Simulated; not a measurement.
Theory: DFT PBE, scalar-relativistic, plane waves, PAW. Settings: cutoff 420 eV, Γ-centred meshes spaced at most about 0.3 Å⁻¹, and about 0.25 Å⁻¹ or finer for metals (2π included), Gaussian smearing. No spin polarisation.

These are static total energies at zero pressure.

Two relaxed structures of Cs₂H:

1. Space group I4/mmm (No. 139), tetragonal, a = 7.509 Å, c = 10.693 Å. Cs is surrounded by 1 H at 2.63 Å and 6 Cs at 5.27–5.43 Å; H is surrounded by 2 Cs at 2.63 Å.

2. Space group P4_2/mnm (No. 136), tetragonal, a = 8.435 Å, c = 4.580 Å. Cs has 2 H at 3.19 Å, 1 H at 3.75 Å, 3 Cs at 4.43–4.58 Å and 8 Cs at 4.92 Å; H has 4 Cs at 3.19 Å and 2 Cs at 3.75 Å.

Problem. Which form is favoured at zero pressure, and by what margin per atom?

Solution. Cell 2 is lower, by 211 meV/atom. Cell 1 has space group I4/mmm (No. 139), 100.5 Å³/atom and no gap on its mesh; cell 2 has the anti-rutile type, space group P4_2/mnm (No. 136), 54.3 Å³/atom and no gap. Counting H atoms around Cs (those within 1.25 times the shortest such distance or 1.15 times the sum of covalent radii; a plus sign parts nearer from farther groups), cell 1 has Cs 1 and cell 2 has Cs 2+1. The denser one is the lower, and pressure would at first widen the difference. Both come from invented guesses. The lowest form computed isn't among them: it has space group P6_3/mmc (No. 194), 55.2 Å³/atom and lies 7 meV/atom below the best shown.

With hydrogen, zero-point motion can shift such differences by 10 meV/atom or more. Cells relaxed within their symmetry can be saddle points. Some candidate types were left out of the draw beforehand, so a known form may be missing.
